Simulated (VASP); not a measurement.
PtCl2:

```xyz
3
Lattice="0.0000 3.1278 3.1278 3.1278 0.0000 3.1278 3.1278 3.1278 0.0000" Properties=species:S:1:pos:R:3 pbc="T T T"
Pt    0.0000    0.0000    0.0000
Cl    1.5639    1.5639    1.5639
Cl    4.6917    4.6917    4.6917
```

The cell comes from a database or a generator and needn't be the stable form of this composition.

Base run:

| Item | Value |
| --- | --- |
| Program | VASP 6.6.1 |
| Functional | PBE |
| Potentials or basis | VASP PAW PBE potentials, release 64 (Pt, Cl) |
| Cutoff | 520 eV |
| k mesh | 5 × 5 × 5 |
| Occupations | gaussian, width 0.05 eV |
| Spin | collinear spin, random start |
| Starting moments | [-0.34, 0.0, 0.0] μB |
| Hubbard terms | Pt d U = 7 eV |

Its results: band gap on the k mesh none (metal or under the smearing width); pressure 0.9 GPa.

Problem. The run is repeated on the same cell with these changes: spin from collinear spin, random start to no spin polarisation; further incar settings from ALGO = Normal; EDIFF = 1e-07 to ALGO = Normal; EDIFF = 1e-07; NBANDS = 19. What comes out?

Solution. Band gap on the k mesh none (metal or under the smearing width); pressure -1.7 GPa.

Caveats: U without spin polarisation on a metal has little footing (some runs).

Of two timed runs behind this (PBE+U single point; inputs of 3 atoms), the shorter took 19 s of wall time and the longer 40 s, on one MPI rank of Intel Xeon Platinum 8259CL (Skylake/Cascade Lake). Launch command: `mpirun -np 1 vasp_std > vasp.out`. The hosts were shared, so the times are rough.
